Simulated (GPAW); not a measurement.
TiSe in GPAW: the effect of functional

The system is TiSe.

```
Ti Se
1.0
     3.20359    0.00000    0.00000
     0.00000    3.20359    0.00000
     0.00000    0.00000    3.20359
Ti Se
1 1
Direct
  0.00000 0.00000 0.00000
  0.50000 0.50000 0.50000
```

The cell was built by a generator and needn't be a form met in nature.

Alike in all runs:

* Program: GPAW 26.7.0
* Task: relaxation of cell and atoms
* Cutoff: 600 eV
* Basis: pw
* k mesh: 7 × 7 × 7
* Occupations: fermi-dirac, width 0.05 eV
* Spin: no spin polarisation

Each run relaxes the cell or the atoms first.

```csv
functional,potentials or basis,relaxed volume (Å³/atom)
LDA,the program's PAW data sets (release 1.2.1) made for this functional,15.31
PBEsol,PAW data sets generated in the run's folder for this functional,15.72
SCAN,GPAW PAW data sets (gpaw-data 1.2.1),16.24
BLYP,PAW data sets generated in the run's folder for this functional,?
r2SCAN,GPAW PAW data sets (gpaw-data 1.2.1),16.36
PW91,PAW data sets generated in the run's folder for this functional,16.44
AM05,PAW data sets generated in the run's folder for this functional,15.64
```

Task: What does the run with functional BLYP give?

Result: Relaxed volume 17.50 Å³/atom.

Caveats: the real-space grid changes only in steps as the cell moves; the PAW data sets were made with another functional, which shifts forces and pressure a little (some runs); the relaxation stopped at its first step, so nothing moved (some runs).

Runs at the PBE level aren't shown here.

Wall-clock times with 2 atoms in the input: PW91 cell relaxation, 4.9 s; BLYP cell relaxation, 11 s; LDA cell relaxation, 12 s; PBEsol cell relaxation, 12 s; AM05 cell relaxation, 13 s; SCAN cell relaxation, 24 s; r2SCAN cell relaxation, 25 s. They ran on one thread of AMD EPYC 9R45 (Zen 5). The times give a sense of scale, and aren't a controlled comparison. The hosts were shared with other jobs, which can slow a run.
